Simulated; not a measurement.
## Mixing energy, order and entropy in NbAl

All numbers below come from an electronic-structure code, DFT PBE, scalar-relativistic, plane waves, PAW.

Cutoff 420 eV; k points 5×5×5 on the computed 20-atom cell (Γ-centred); Gaussian smearing, width 0.10 eV; no spin polarisation.

Cells of 20 atoms on a bcc lattice, 10 Al, 10 Nb, each occupation relaxed without symmetry on a coarser mesh and computed once more. α is the first-shell Warren–Cowley parameter of unlike pairs (negative: unlike neighbours in excess, 0: random). ΔH counts from the elements in their standard crystals.

```tsv
cell	α	ΔH (meV/atom)	V (Å³/atom)	rms shift from sites (Å)
1	0.00	-197	17.12	0.12
2	-0.25	-211	17.06	0.14
3	0.15	-165	17.30	0.17
```

Weigh the mixing energy against the ideal entropy.

Ideal mixing gives S = −k_B Σ x ln x = 0.693 k_B per atom (5.8 J/(mol K)), worth 60 meV/atom at 1000 K. The cell nearest to random, 1, has ΔH = -197 meV/atom. It is already below the pure elements, so the rivals are ordered compounds, not the elements: strong attraction usually means ordering on cooling. ΔH includes the cost of putting the elements on this lattice where they prefer another, and what the coarser relaxation leaves, which can only raise it; vibrational entropy is left out.

Does the alloy prefer like or unlike neighbours?

Across α from -0.25 to 0.15 the energy spans 45 meV/atom, a slope of 108 meV/atom per unit of α. Lower α is lower in energy: unlike neighbours are favoured, a tendency to order, which fits the negative ΔH. With 3 cells this is a hint: farther shells and local relaxation also differ between them.

The final mesh leaves forces up to 0.10 eV/Å and stresses up to 0.2 GPa.

Cost: 6 runs of about 7.2 core-minutes in all (earlier runs that led there not counted), on AMD EPYC 9R45 (Zen 5) (shared hosts).